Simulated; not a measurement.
NaYSe2 single point

input.yaml

```yaml
crystal:
  lattice:
    - [4.061054, 0.0, 0.0]
    - [-2.030527, 3.516979, 0.0]
    - [-2.030527, 1.172326, 6.790637]
  atoms:
    - { symbol: "Y", position: [0.5, 0.5, 0.5] }
    - { symbol: Na, position: [0.0, 0.0, 0.0] }
    - { symbol: Se, position: [0.2426, 0.7574, 0.7278] }
    - { symbol: Se, position: [0.7574, 0.2426, 0.2722] }
  symmetry: { tolerance: 0.0003 }
kpoints:
  mp_grid: { grid: [7, 7, 7], shift: [0, 0, 0] }
  band_path:
    path:
      - [0.0, 0.0, 0.0]
      - [0.0, 0.0, 0.5]
      - [0.6269279, -0.31346395, 0.18653605]
      - [0.68653605, -0.3730721, -0.18653605]
      - [0.5, 0.0, 0.0]
      - [0.0, 0.0, 0.0]
      - [0.68653605, -0.34326802, -0.34326802]
      - [0.65673198, -0.34326802, 0.0]
      - [0.5, -0.5, 0.0]
      - [0.0, 0.0, 0.0]
    npoints: 6
magnetization:
  spin_polarized: false
scf:
  occupations: { method: fermi_dirac, width: 0.0914 }
  lower_state_search: "off"
  max_iter: 200
hamiltonian:
  pseudopotentials: { kind: paw }
  xc: r2scan
basis:
  ecutwfc: 500
  fft_grid_basis: typed
output:
  forces: true
  stress: true
  eigenvalues: true
  bader: true
  populations: true
  elf: true
  write_potential: true
  volumetric_format: npy
  dos:
    e_range: [-12, 8]
    de: 0.05
    projected: { site_lists: { Na: [Na], Se: [Se], "Y": ["Y"] } }
checkpoint:
  read: saved_state
```

The saved state is an earlier solution for the same cell, perhaps on another mesh. 

Excerpt of what it printed:

```
Warning: crystal.lattice misses the space group found at crystal.symmetry.tolerance 3.0e-4 in a digit that the deck types, which is why this is a warning: making the lattice exact moves one of its numbers by a whole unit of that number's last typed decimal, or more. The operation that it misses by the most changes a squared length by the fraction 1.51e-6.
Pseudopotentials: kind: paw
Pseudopotential: Y, paw, valence charge 11, recommended cutoff 500 eV (meta_gga), Y.paw
Pseudopotential: Na, paw, valence charge 9, recommended cutoff 500 eV (meta_gga), Na.paw
Pseudopotential: Se, paw, valence charge 16, recommended cutoff 500 eV (meta_gga), Se.paw
Functional definition: r2SCAN
  exchange = r2scan_x(k0 = k0, k1 = k1, a1 = a1)
  correlation = r2scan_c
Crystal: 4 atoms, lattice volume = 96.988 Å³
Basis set: ecut = 500 eV, 2455 PW (Γ), exchange–correlation on 120×120×216 points (64 copies of the dense FFT grid, shifted against one another)
Bands: 32, of which v1, the nominal top of the filled ones, is band 26 counted from 1 (25 counted from 0)
Symmetry: 12 space group operations
Space group: R-3m (ITA 166), of the structure as read, at distance tolerance 1.4e-3 Å
k-points: 44 of 343
Initial density: read from a saved state, or passed on in memory by an earlier SCF of this step, an earlier step, the calling program or the single point that the run made first
Functional: x = r2scan, c = r2scan; τ floored in thin density (d = 2e-4 eV/Å³)
SCF iter   1: F=-16312.5204 eV  Δρ=7.05e-4  dr2=2.49e-4  dr2_τ=1.97e-4
SCF iter   2: F=-16312.5205 eV  Δρ=3.96e-4  dr2=9.03e-5  dr2_τ=2.23e-5
SCF iter   3: F=-16312.5206 eV  Δρ=5.01e-5  dr2=2.32e-6  dr2_τ=2.24e-7
SCF iter   4: F=-16312.5206 eV  Δρ=2.67e-5  dr2=4.06e-7  dr2_τ=7.49e-8
SCF iter   5: F=-16312.5206 eV  Δρ=7.52e-6  dr2=7.50e-8  dr2_τ=8.32e-9
Free energy (F): -16312.5206 eV
Harris-Foulkes:  -16312.5206 eV  (|F-HF|=4.07e-8)
Internal energy: -16312.5206 eV  (E = F + TS)
E sigma→0 (E₀):  -16312.5206 eV
Entropy (-TS):    0.0000 eV (-0.000 meV/atom)
Fermi energy:    8.2121 eV
--- Per-component energies (eV) ---
  E_band       = -1104.9797
  E_kinetic    = 669.5747
  E_local      = -6811.1367  (includes V_loc(G=0)·N_el)
  E_nonlocal   = -1027.7325
  E_hartree    = 3108.7956
  E_xc         = -406.3844
  E_vxc        = -495.0866  (∫ρ·V_xc dr)
  E_paw        = -6957.7256  (= ΣΔE_a)
  E_vpaw       = 314.4981  (= ΣTr[D̂ρ^β])
  E_aug_tail   = -0.0004  (compensation charges beyond the density's cutoff)
  E_vtau       = 27.3216  (kinetic-family band-sum trace: ∫τ·v_τ [+ j·A + Jᵃ·Aᵃ] dr)
  E_ewald      = -4884.2014
  E_core_change = -3.7098  (= ΣΔE_core)
  E_smearing   =  0.0000  (= −TS)
--- Forces (eV/Å), atoms counted from 1 ---
  atom   1  Y      0.0000     0.0000     0.0000
  atom   2  Na     0.0000     0.0000     0.0000
  atom   3  Se     0.0000     0.0000     0.5450
  atom   4  Se     0.0000     0.0000    -0.5450
--- Stress (GPa, compression-positive) ---
        3.8815       0.0000       0.0000
        0.0000       3.8815       0.0000
        0.0000       0.0000       3.8143
  P = ⅓ Tr σ = 3.8591 GPa (38.591 kbar)
--- Bader charges: 4 sites ---
  site symbol  charge [e]  shift [e]
     0      Y      1.9509     0.0000
     1     Na      0.8594     0.0002
     2     Se     -1.4052     0.0001
     3     Se     -1.4051     0.0001
```

Origin: a known structure type with other elements, at an estimated volume, so it need not be a known compound.

Cost: the run behind this (4 atoms in its input) took 29 s (wall time) on one thread (processor not recorded). The program was a development build.
